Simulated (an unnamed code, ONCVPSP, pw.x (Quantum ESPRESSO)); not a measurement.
pw.x on sc Ta: one setting changed

Potential: optimised norm-conserving Vanderbilt (ONCV), ONCVPSP 4.0.1.1 (patched build), PBE; core [Kr] 4d10 4f14, reference 5s2 5p6 5d3 6s1 6p1; waves: 5s+6s: rc 1.90 bohr, ncon 4, nbas 7, qcut 8.4 1/bohr, 3 projectors, debl 2.1 Ha; 5p+6p: rc 2.50 bohr, ncon 3, nbas 6, qcut 5.1 1/bohr, 2 projectors; 5d: rc 2.70 bohr, ncon 3, nbas 7, qcut 4.7 1/bohr, 1 projector; local part: polynomial inside 1.25 bohr (lpopt 5, dvloc0 4 Ha); core correction: Teter function, fcfact 5.75, rcfact 1.

The reference run (k-mesh 12³, cutoffs 60/240 Ry, Fermi–Dirac 0.01 Ry, mixing_beta 0.4, conv_thr 1e-9, no spin) gives 0.89 GPa at 20.376 Å³/atom, where all-electron LAPW gives 1.79 GPa. This run, with its own iteration cap, changes nbnd to 1, a wrong or extreme entry chosen on purpose.

```
&control
  calculation='scf', prefix='x', pseudo_dir='./', outdir='./tmp', tstress=.true., disk_io='none'
/
&system
  ibrav=0, nat=1, ntyp=1, ecutwfc=60, ecutrho=240, nbnd=1,
  occupations='smearing', smearing='fd', degauss=0.01
/
&electrons
  conv_thr=1e-09, mixing_beta=0.4, electron_maxstep=70
/
ATOMIC_SPECIES
Ta 1.0 Ta.UPF
CELL_PARAMETERS angstrom
  2.73132247 0.00000000 0.00000000
  0.00000000 2.73132247 0.00000000
  0.00000000 0.00000000 2.73132247
ATOMIC_POSITIONS crystal
Ta 0.0000 0.0000 0.0000
K_POINTS automatic
12 12 12 0 0 0
```

```bash
pw.x < Ta.scf.in > Ta.scf.out
```

Q: How does the run end?

A: It stops with "setup: too few bands". There must be at least as many bands as half the electrons, and more with smearing.

```
Error in routine setup (1):
     too few bands
```

The run took about 0.1 s on one core of a shared host (Neoverse-N1, 64 threads, 124 GiB, load 57).

The version of Quantum ESPRESSO was 7.5.
